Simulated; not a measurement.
# Polymorphs of Sc3Mo

All numbers below come from an electronic-structure code, DFT PBE, scalar-relativistic, plane waves, PAW. Settings: cutoff 420 eV, Γ-centred meshes spaced at most about 0.3 Å⁻¹, and about 0.25 Å⁻¹ or finer for metals (2π included), Gaussian smearing. No spin polarisation.

The zero of energy is the elements' standard structures at the same level; no fitted shifts are applied.

Temperature and zero-point effects are left out. The comparison covers the computed candidates alone.

Invented guesses were relaxed alike, and ends that match in structure were merged. ΔE counts from the first row. Coordination counts all near atoms (those within 1.25 times the shortest distance at each site; a plus sign parts nearer from farther groups). The ends were matched against large subsets of the Crystallography Open Database and the Materials Project, so a missing match doesn't prove that a structure is unreported.

| # | reached from | type and space group | atoms | Å³/atom | coordination | ΔE (meV/atom) | gap on mesh (eV) | in databases |
| --- | --- | --- | --- | --- | --- | --- | --- | --- |
| 1 | PrIn3 type (Pm-3m) | Cu3Au (L1_2), Pm-3m (No. 221) | 4 | 20.8 | Sc 12, Mo 12 | 0 | 0.00 | no match |
| 2 | BiF3 (D0_3) type (Fm-3m) | BiF3 (D0_3), Fm-3m (No. 225) | 4 | 20.5 | Sc 8+6, Mo 8+6 | 22 | 0.00 | no match |
| 3 | A15 type (Pm-3n) | A15, Pm-3n (No. 223) | 8 | 21.1 | Sc 2+12, Mo 12 | 145 | 0.00 | no match |
| 4 | random cell | P6/mmm (No. 191) | 4 | 20.4 | Sc 6+4, Mo 2+12 | 207 | 0.00 | no match |
| 5 | SnF3 type (Fm-3m), changed on relaxing | ReO3, Pm-3m (No. 221) | 4 | 33.5 | Sc 2, Mo 6 | 721 | 0.00 | no match |

The lowest: Space group Pm-3m (No. 221), cubic, a = 4.367 Å. Sc is surrounded by 4 Mo at 3.09 Å and 8 Sc at 3.09 Å; Mo is surrounded by 12 Sc at 3.09 Å. Its energy over the elements is +0.17 eV/atom. It can't be a ground state, since the elements alone are lower. An observed structure of this formula, if there is one, may be missing.

```xyz
4
Lattice="4.3674 0.0000 0.0000 0.0000 4.3674 0.0000 0.0000 0.0000 4.3674" Properties=species:S:1:pos:R:3 pbc="T T T"
Sc    2.1837    0.0000    2.1837
Sc    0.0000    2.1837    2.1837
Sc    2.1837    2.1837    0.0000
Mo    0.0000    0.0000    0.0000
```

The second: Space group Fm-3m (No. 225), cubic, a = 6.897 Å. Around Sc on a site of symmetry m-3m lie 8 Sc at 2.99 Å and 6 Mo at 3.45 Å; around Sc on a site of symmetry -43m lie 4 Mo at 2.99 Å, 4 Sc at 2.99 Å and 6 Sc at 3.45 Å; Mo has 8 Sc at 2.99 Å and 6 Sc at 3.45 Å. Counting all near atoms, the first has Sc 12, Mo 12 and the second has Sc 8+6, Mo 8+6. Cells relaxed within their symmetry can be saddle points. Some structure types and database cells were kept out of the candidates from the start, so a known form may be missing.
